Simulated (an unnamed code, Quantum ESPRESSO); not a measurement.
# MgO (P6_3/mmc): modes at Γ and the response to a field, part 2 of 3

Aim: the zone-centre modes of MgO (P6_3/mmc).

Quantum ESPRESSO 7.5; DFT PBEsol, scalar-relativistic, plane waves, PseudoDojo norm-conserving pseudopotentials.

So far. Step 2 (A first look): A gap of 3.3 eV opens on this mesh, so the crystal is taken as an insulator; the start stands at -0.14 GPa. Step 4 (Self-consistent run for the response): The cell stands at -0.018 GPa, close enough for phonons. The relaxed cell has a = 3.482, c = 4.184 Å (conventional setting).

## (5) Zone-centre response

At q = 0 one unit cell holds all displacements; symmetry groups them into irreducible representations that are solved one by one. The response to a field gives ε∞ and the Born charges, which polar modes need.

Input file ph.in:

```
phonons
 &inputph
    prefix='x',
    outdir='./tmp',
    fildyn='g.dyn',
    tr2_ph=1.0d-18,
    epsil=.true.,
 /
0.000000000 0.000000000 0.000000000
```

Run with:

```
OMP_NUM_THREADS=1 mpirun -n 4 ph.x -nk 4 -in ph.in > ph.out
```

Log:

```text
[banners, grids, parts of the stress and lines that vanish by symmetry left out]
[banner, memory and clock lines left out]
Program PHONON v.7.5

     ./tmp/x.save/

     IMPORTANT: XC functional enforced from input :
     Exchange-correlation= PBESOL
                           (   1   4  10   8   0   0   0)
     Any further DFT definition will be discarded
     Please, verify this is what you really want

     G-vector sticks info

     Check: negative core charge=   -0.000002
     Reading collected, re-writing distributed wavefunctions in ./tmp/

     Number and degeneracy of irreps per q-point
       N         xq(1)         xq(2)         xq(3)   N irreps
       1   0.000000000   0.000000000   0.000000000       8
        1   1   2   2   1   1   2   2

     Calculation of q =    0.0000000   0.0000000   0.0000000

     phonons

     bravais-lattice index     =            0
     lattice parameter (alat)  =       6.5802  a.u.
     unit-cell volume          =     296.4599 (a.u.)^3
     number of atoms/cell      =            4
     number of atomic types    =            2
     kinetic-energy cut-off    =      76.0000  Ry
     charge density cut-off    =     304.0000  Ry
     convergence threshold     =      1.0E-18
     beta                      =       0.7000
     number of iterations used =            4
     Exchange-correlation= PBESOL
                           (   1   4  10   8   0   0   0)

     celldm(1)=    6.58023  celldm(2)=    0.00000  celldm(3)=    0.00000
     celldm(4)=    0.00000  celldm(5)=    0.00000  celldm(6)=    0.00000

     crystal axes: (cart. coord. in units of alat)
               a(1) = (  1.0000  0.0000  0.0000 )
               a(2) = ( -0.5000  0.8660  0.0000 )
               a(3) = (  0.0000  0.0000  1.2015 )

     reciprocal axes: (cart. coord. in units 2 pi/alat)
               b(1) = (  1.0000  0.5774 -0.0000 )
               b(2) = (  0.0000  1.1547  0.0000 )
               b(3) = (  0.0000 -0.0000  0.8323 )

     Atoms inside the unit cell:

     Cartesian axes

     site n.  atom      mass           positions (alat units)
        1  Mg     24.3050   tau(    1) = (    0.50000    0.28868    0.90110  )
        2  Mg     24.3050   tau(    2) = (   -0.00000    0.57735    0.30037  )
        3  O      15.9990   tau(    3) = (    0.50000    0.28868    0.30037  )
        4  O      15.9990   tau(    4) = (   -0.00000    0.57735    0.90110  )

     Computing dynamical matrix for
                    q = (   0.0000000   0.0000000   0.0000000 )

     25 Sym.Ops. (with q -> -q+G )

     G cutoff =  333.4235  (  26587 G-vectors)     FFT grid: ( 40, 40, 48)
     number of k points=    28
                       cart. coord. in units 2pi/alat
        k(    1) = (   0.0000000   0.0000000   0.0000000), wk =   0.0092593
        k(    2) = (   0.0000000   0.0000000   0.1387193), wk =   0.0185185
        k(    3) = (   0.0000000   0.0000000   0.2774386), wk =   0.0185185
        [... further k-points left out ...]

     PseudoPot. # 1 for Mg read from file:
     ./pseudo/Mg.upf
     Pseudo is Norm-conserving, Zval = 10.0
     Using radial grid of 1510 points,  4 beta functions with:
                l(1) =   0
                l(2) =   0
                l(3) =   1
                l(4) =   1

     PseudoPot. # 2 for O  read from file:
     ./pseudo/O.upf
     Pseudo is Norm-conserving + core correction, Zval =  6.0
     Using radial grid of  936 points,  5 beta functions with:
                l(1) =   0
                l(2) =   0
                l(3) =   1
                l(4) =   1
                l(5) =   2

     Mode symmetry, D_6h(6/mmm) point group:

     Electric field:
     Dielectric constant
     Born effective charges as d Force / d E

     Atomic displacements:
     There are    8 irreducible representations

     Representation     1      1 modes -  To be done

     Representation     2      1 modes -  To be done

     Representation     3      2 modes -  To be done

     Representation     4      2 modes -  To be done

     Representation     5      1 modes -  To be done

     Representation     6      1 modes -  To be done

     Representation     7      2 modes -  To be done

     Representation     8      2 modes -  To be done

     Alpha used in Ewald sum =   2.8000

     Electric Fields Calculation

      thresh= 1.000E-02 alpha_mix =  0.700 |ddv_scf|^2 =  2.238E-08

      thresh= 1.496E-05 alpha_mix =  0.700 |ddv_scf|^2 =  7.425E-10

      thresh= 2.725E-06 alpha_mix =  0.700 |ddv_scf|^2 =  5.313E-11

      thresh= 7.289E-07 alpha_mix =  0.700 |ddv_scf|^2 =  8.375E-13

      thresh= 9.152E-08 alpha_mix =  0.700 |ddv_scf|^2 =  2.424E-15

      thresh= 4.923E-09 alpha_mix =  0.700 |ddv_scf|^2 =  5.032E-17

      thresh= 7.093E-10 alpha_mix =  0.700 |ddv_scf|^2 =  1.665E-18

      thresh= 1.290E-10 alpha_mix =  0.700 |ddv_scf|^2 =  2.704E-20

     End of electric fields calculation

          Dielectric constant in cartesian axis

          (       3.030458995       0.000000000       0.000000000 )
          (       0.000000000       3.030458995       0.000000000 )
          (       0.000000000      -0.000000000       3.048370067 )

          Effective charges (d Force / dE) in cartesian axis without acoustic sum rule applied (asr)

           atom    1  Mg    Mean Z*:        1.85769
      Ex  (        1.77869       -0.00000        0.00000 )
      Ey  (       -0.00000        1.77869        0.00000 )
      Ez  (        0.00000       -0.00000        2.01569 )
           atom    2  Mg    Mean Z*:        1.85769
      Ex  (        1.77869       -0.00000        0.00000 )
      Ey  (       -0.00000        1.77869        0.00000 )
      Ez  (        0.00000        0.00000        2.01569 )
           atom    3  O     Mean Z*:       -1.85671
      Ex  (       -1.77811       -0.00000        0.00000 )
      Ey  (       -0.00000       -1.77811       -0.00000 )
      Ez  (        0.00000        0.00000       -2.01391 )
           atom    4  O     Mean Z*:       -1.85671
      Ex  (       -1.77811       -0.00000        0.00000 )
      Ey  (       -0.00000       -1.77811        0.00000 )
      Ez  (        0.00000        0.00000       -2.01391 )

          Effective charges Sum: Mean:        0.00196
              0.00116       -0.00000        0.00000
             -0.00000        0.00116        0.00000
              0.00000        0.00000        0.00356

          Effective charges (d Force / dE) in cartesian axis with asr applied:
           atom    1  Mg    Mean Z*:        1.85720
      E*x (        1.77840       -0.00000        0.00000 )
      E*y (       -0.00000        1.77840        0.00000 )
      E*z (       -0.00000       -0.00000        2.01480 )
           atom    2  Mg    Mean Z*:        1.85720
      E*x (        1.77840       -0.00000        0.00000 )
      E*y (       -0.00000        1.77840        0.00000 )
      E*z (       -0.00000       -0.00000        2.01480 )
           atom    3  O     Mean Z*:       -1.85720
      E*x (       -1.77840        0.00000        0.00000 )
      E*y (        0.00000       -1.77840       -0.00000 )
      E*z (        0.00000        0.00000       -2.01480 )
           atom    4  O     Mean Z*:       -1.85720
      E*x (       -1.77840        0.00000        0.00000 )
      E*y (        0.00000       -1.77840       -0.00000 )
      E*z (        0.00000        0.00000       -2.01480 )

     Representation #   1 mode #   1

     Self-consistent Calculation

      thresh= 1.000E-02 alpha_mix =  0.700 |ddv_scf|^2 =  4.197E-05

      thresh= 6.478E-04 alpha_mix =  0.700 |ddv_scf|^2 =  5.310E-06

      thresh= 2.304E-04 alpha_mix =  0.700 |ddv_scf|^2 =  8.228E-09

      thresh= 9.071E-06 alpha_mix =  0.700 |ddv_scf|^2 =  2.313E-10

      thresh= 1.521E-06 alpha_mix =  0.700 |ddv_scf|^2 =  6.079E-12

      thresh= 2.466E-07 alpha_mix =  0.700 |ddv_scf|^2 =  1.071E-14

[...]
End of self-consistent calculation

     Convergence has been achieved

     Representation #   2 mode #   2

     Self-consistent Calculation

[...]
End of self-consistent calculation

     Convergence has been achieved

     Representation #   3 modes #   3   4

     Self-consistent Calculation

[...]
End of self-consistent calculation

     Convergence has been achieved

     Representation #   4 modes #   5   6

     Self-consistent Calculation

[...]
End of self-consistent calculation

     Convergence has been achieved

     Representation #   5 mode #   7

     Self-consistent Calculation

[...]
End of self-consistent calculation

     Convergence has been achieved

     Representation #   6 mode #   8

     Self-consistent Calculation

[...]
End of self-consistent calculation

     Convergence has been achieved

     Representation #   7 modes #   9  10

     Self-consistent Calculation

[...]
End of self-consistent calculation

     Convergence has been achieved

     Representation #   8 modes #  11  12

     Self-consistent Calculation

[...]
thresh= 1.638E-04 alpha_mix =  0.700 |ddv_scf|^2 =  1.203E-08

      thresh= 1.097E-05 alpha_mix =  0.700 |ddv_scf|^2 =  2.566E-10

      thresh= 1.602E-06 alpha_mix =  0.700 |ddv_scf|^2 =  1.655E-11

      thresh= 4.068E-07 alpha_mix =  0.700 |ddv_scf|^2 =  8.344E-14

      thresh= 2.889E-08 alpha_mix =  0.700 |ddv_scf|^2 =  4.439E-16

      thresh= 2.107E-09 alpha_mix =  0.700 |ddv_scf|^2 =  3.144E-17

      thresh= 5.607E-10 alpha_mix =  0.700 |ddv_scf|^2 =  1.329E-19

     End of self-consistent calculation

     Convergence has been achieved

     Number of q in the star =    1
     List of q in the star:
          1   0.000000000   0.000000000   0.000000000

          Dielectric constant in cartesian axis

          (       3.030458995       0.000000000       0.000000000 )
          (       0.000000000       3.030458995       0.000000000 )
          (       0.000000000      -0.000000000       3.048370067 )

          Effective charges (d Force / dE) in cartesian axis without acoustic sum rule applied (asr)

           atom    1  Mg    Mean Z*:        1.85769
      Ex  (        1.77869       -0.00000        0.00000 )
      Ey  (       -0.00000        1.77869        0.00000 )
      Ez  (        0.00000       -0.00000        2.01569 )
           atom    2  Mg    Mean Z*:        1.85769
      Ex  (        1.77869       -0.00000        0.00000 )
      Ey  (       -0.00000        1.77869        0.00000 )
      Ez  (        0.00000        0.00000        2.01569 )
           atom    3  O     Mean Z*:       -1.85671
      Ex  (       -1.77811       -0.00000        0.00000 )
      Ey  (       -0.00000       -1.77811       -0.00000 )
      Ez  (        0.00000        0.00000       -2.01391 )
           atom    4  O     Mean Z*:       -1.85671
      Ex  (       -1.77811       -0.00000        0.00000 )
      Ey  (       -0.00000       -1.77811        0.00000 )
      Ez  (        0.00000        0.00000       -2.01391 )

          Effective charges Sum: Mean:        0.00196
              0.00116       -0.00000        0.00000
             -0.00000        0.00116        0.00000
              0.00000        0.00000        0.00356

          Effective charges (d Force / dE) in cartesian axis with asr applied:
           atom    1  Mg    Mean Z*:        1.85720
      E*x (        1.77840       -0.00000        0.00000 )
      E*y (       -0.00000        1.77840        0.00000 )
      E*z (       -0.00000       -0.00000        2.01480 )
           atom    2  Mg    Mean Z*:        1.85720
      E*x (        1.77840       -0.00000        0.00000 )
      E*y (       -0.00000        1.77840        0.00000 )
      E*z (       -0.00000       -0.00000        2.01480 )
           atom    3  O     Mean Z*:       -1.85720
      E*x (       -1.77840        0.00000        0.00000 )
      E*y (        0.00000       -1.77840       -0.00000 )
      E*z (        0.00000        0.00000       -2.01480 )
           atom    4  O     Mean Z*:       -1.85720
      E*x (       -1.77840        0.00000        0.00000 )
      E*y (        0.00000       -1.77840       -0.00000 )
      E*z (        0.00000        0.00000       -2.01480 )

     Diagonalizing the dynamical matrix

     q = (    0.000000000   0.000000000   0.000000000 )

 **************************************************************************
     freq (    1) =      -1.086969 [THz] =     -36.257383 [cm-1]
     freq (    2) =      -1.086969 [THz] =     -36.257383 [cm-1]
     freq (    3) =       1.448334 [THz] =      48.311219 [cm-1]
     freq (    4) =       8.605675 [THz] =     287.054414 [cm-1]
     freq (    5) =       8.605675 [THz] =     287.054414 [cm-1]
     freq (    6) =      11.445906 [THz] =     381.794325 [cm-1]
     freq (    7) =      12.409101 [THz] =     413.923042 [cm-1]
     freq (    8) =      14.917244 [THz] =     497.585689 [cm-1]
     freq (    9) =      14.917244 [THz] =     497.585689 [cm-1]
     freq (   10) =      15.196607 [THz] =     506.904242 [cm-1]
     freq (   11) =      15.196607 [THz] =     506.904242 [cm-1]
     freq (   12) =      16.175635 [THz] =     539.561102 [cm-1]
 **************************************************************************

     Mode symmetry, D_6h(6/mmm) point group:

     freq (   1-   2) =        -36.3  [cm-1]   --> E_1u            I
     freq (   3-   3) =         48.3  [cm-1]   --> A_2u            I
     freq (   4-   5) =        287.1  [cm-1]   --> E_2g            R
     freq (   6-   6) =        381.8  [cm-1]   --> A_2u            I
     freq (   7-   7) =        413.9  [cm-1]   --> B_1g
     freq (   8-   9) =        497.6  [cm-1]   --> E_1u            I
     freq (  10-  11) =        506.9  [cm-1]   --> E_2g            R
     freq (  12-  12) =        539.6  [cm-1]   --> B_1g
```

Numbers from this step:

| Quantity | Value |
| --- | --- |
| miss of the charge sum rule | 0.003560 e |
| largest acoustic frequency at the zone centre before the sum rule | 48.31 cm⁻¹ |
| highest optical zone-centre mode (no LO-TO term) | 539.6 cm⁻¹ |
| lowest optical zone-centre mode | 287.1 cm⁻¹ |
| mean high-frequency dielectric constant | 3.036 |
| largest Born charge in size (third of the trace) | 1.858 e |

Optical modes; normalised displacements of the dynamical-matrix file. Modes at Γ, with each element's share of the kinetic energy:

| mode | frequency (cm⁻¹) | symmetry | Mg % | O % |
| --- | --- | --- | --- | --- |
| 1 | 287.1 | E2g | 74 | 26 |
| 2 | 287.1 | E2g | 74 | 26 |
| 3 | 381.8 | A2u | 40 | 60 |
| 4 | 413.9 | B1g | 99 | 1 |
| 5 | 497.6 | E1u | 39 | 61 |
| 6 | 497.6 | E1u | 39 | 61 |
| 7 | 506.9 | E2g | 26 | 74 |
| 8 | 506.9 | E2g | 26 | 74 |
| 9 | 539.6 | B1g | 1 | 99 |

Displacements in mode 2 (287.1 cm⁻¹), the largest set to 1:
```
Mg1 -0.40 -1.00  0.00
Mg2  0.40  1.00  0.00
O3   0.29  0.74  0.00
O4  -0.29 -0.74  0.00
```

Displacements in mode 9 (539.6 cm⁻¹), the largest set to 1:
```
Mg1  0.00  0.00  0.09
Mg2  0.00  0.00 -0.09
O3   0.00  0.00 -1.00
O4   0.00  0.00  1.00
```

Born charge (rows field, columns displacement), before the sum rule (e), principal values of the symmetric part by kind of site:

| atom | atoms with these values | low | middle | high | mean |
| --- | --- | --- | --- | --- | --- |
| Mg1 | 2 | 1.78 | 1.78 | 2.02 | 1.86 |
| O3 | 2 | -2.01 | -1.78 | -1.78 | -1.86 |

In full for Mg1:

```
1.78 0.00 0.00
0.00 1.78 0.00
0.00 0.00 2.02
```

High-frequency dielectric tensor:

```
3.03 0.00 0.00
0.00 3.03 0.00
0.00 0.00 3.05
```

The acoustic modes at Γ come out as far as 48.3 cm⁻¹ from zero, where they should vanish, a sizeable error of basis and grid or of the response kernel of this functional; the Born charges miss their sum rule by 0.0036 e, which is good.

## (6) Zone-centre analysis

A rigid shift of the crystal must cost nothing, but grids and finite bases break this; the acoustic sum rule is imposed before the matrix is diagonalised again. With Born charges the intensities follow, and the static dielectric tensor.

Input file dynmat.in:

```
 &input
    fildyn='g.dyn',
    asr='simple',
    lperm=.true.,
 /
```

Run with:

```
dynmat.x -in dynmat.in > dynmat.out
```

Log:

```text
[banner, memory and clock lines left out]
Program DYNMAT v.7.5

     Reading Dynamical Matrix from file g.dyn
     ...Force constants read
     ...epsilon and Z* read
     A direction for q was not specified:TO-LO splitting will be absent

     Polarizability (A^3 units)
     multiply by 0.595660 for Clausius-Mossotti correction
         7.098290    0.000000    0.000000
         0.000000    7.098290   -0.000000
         0.000000    0.000000    7.160906

     IR activities are in (D/A)^2/amu units

# mode   [cm-1]    [THz]      IR
    1     -0.00   -0.0000    0.0000
    2      0.00    0.0000    0.0000
    3      0.00    0.0000    0.0000
    4    289.88    8.6903    0.0000
    5    289.88    8.6903    0.0000
    6    379.29   11.3708   19.4143
    7    410.08   12.2938    0.0000
    8    498.39   14.9414   15.1258
    9    498.39   14.9414   15.1258
   10    507.39   15.2111    0.0000
   11    507.39   15.2111    0.0000
   12    538.57   16.1459    0.0000

Electronic dielectric permittivity tensor (relative, adimensional)
         3.030459    0.000000    0.000000
         0.000000    3.030459   -0.000000
         0.000000    0.000000    3.048370

 ... with zone-center polar mode contributions
         5.986829    0.000000    0.000000
         0.000000    5.986829   -0.000000
         0.000000   -0.000000    9.600236

1 [cm-1]
[end of the log left out, with the tail of the file of modes that dynmat.x writes under the same name]
```

This step gave:

| Property | Result |
| --- | --- |
| highest optical zone-centre mode (no LO-TO term) | 538.6 cm⁻¹ |
| lowest optical zone-centre mode | 289.9 cm⁻¹ |
| mean static dielectric constant | 7.191 |

Zone-centre frequencies as printed; negative means imaginary. Modes:

| mode | frequency (cm⁻¹) |
| --- | --- |
| 1 | 0 |
| 2 | 0 |
| 3 | 0 |
| 4 | 289.9 |
| 5 | 289.9 |
| 6 | 379.3 |
| 7 | 410.1 |
| 8 | 498.4 |
| 9 | 498.4 |
| 10 | 507.4 |
| 11 | 507.4 |
| 12 | 538.6 |

Degenerate modes summed, no LO-TO term. Infrared lines, with heights relative to the strongest:

| position (cm⁻¹) | lines merged | label | IR intensity, relative |
| --- | --- | --- | --- |
| 290 | 2 | E2g | 0.0 |
| 379 | 1 | A2u | 64 |
| 410 | 1 | B1g | 0.0 |
| 498 | 2 | E1u | 100 |
| 507 | 2 | E2g | 0.0 |
| 539 | 1 | B1g | 0.0 |

Static dielectric tensor (ions relaxed, fixed cell):

```
5.99 0.00 0.00
0.00 5.99 0.00
0.00 0.00 9.60
```

The rule also moves an optical mode by 3.8 cm⁻¹.

## (7) Sum rules set otherwise: a sum rule for molecules or wires on a crystal

This rule also removes rotations, which suits molecules and not a crystal; it is tried to see the harm.

Input file dynmat.in:

```
 &input
    fildyn='g.dyn',
    asr='zero-dim',
    lperm=.true.,
 /
```

Run with:

```
dynmat.x -in dynmat.in > dynmat.out
```

Log:

```text
[banner, memory and clock lines left out]
Program DYNMAT v.7.5

     Reading Dynamical Matrix from file g.dyn
     ...Force constants read
     ...epsilon and Z* read
     Acoustic Sum Rule: || Z*(ASR) - Z*(orig)|| =    1.958976E-03
     Acoustic Sum Rule: ||dyn(ASR) - dyn(orig)||=    4.614233E-01
     A direction for q was not specified:TO-LO splitting will be absent

     Polarizability (A^3 units)
     multiply by 0.595660 for Clausius-Mossotti correction
         7.098290    0.000000    0.000000
         0.000000    7.098290   -0.000000
         0.000000    0.000000    7.160906

     IR activities are in (D/A)^2/amu units

# mode   [cm-1]    [THz]      IR
    1     -0.00   -0.0000    0.0000
    2     -0.00   -0.0000    0.0000
    3     -0.00   -0.0000    0.0000
    4      0.00    0.0000    0.0000
    5      0.00    0.0000    0.0000
    6      0.00    0.0000    0.0000
    7    367.58   11.0199    0.0000
    8    382.50   11.4670   19.4143
    9    494.36   14.8204    0.0000
   10    497.02   14.9003   15.1258
   11    497.02   14.9003   15.1258
   12    517.90   15.5262    0.0000

Electronic dielectric permittivity tensor (relative, adimensional)
         3.030459    0.000000    0.000000
         0.000000    3.030459   -0.000000
         0.000000    0.000000    3.048370

 ... with zone-center polar mode contributions
         6.003189    0.000000    0.000000
         0.000000    6.003189    0.000000
         0.000000    0.000000    9.490720

[end of the log left out, with the tail of the file of modes that dynmat.x writes under the same name]
```

The run ended normally, but on settings that are not sound.

The fault: a sum rule for molecules or wires on a crystal; 3 optical modes are projected out to zero frequency, as if they were rotations.

For a crystal the rule has to be 'simple' or 'crystal'.

Zone-centre frequencies as printed; negative means imaginary. Modes:

| mode | frequency (cm⁻¹) |
| --- | --- |
| 1 | 0 |
| 2 | 0 |
| 3 | 0 |
| 4 | 0 |
| 5 | 0 |
| 6 | 0 |
| 7 | 367.6 |
| 8 | 382.5 |
| 9 | 494.4 |
| 10 | 497 |
| 11 | 497 |
| 12 | 517.9 |

(Part 2 of 3 ends here.)

[Host names and launcher messages were left out of these logs when they were recorded.]

[Logs are printed without paths, hosts, clocks, repeated set-up lines and the standing remarks that a program may print on its own settings, such as how far it seeks lower states.]

[Hosts, paths, dates, database ids (printed as entryN), source tags and the programs' standing remarks are cut or masked in the printed files.]
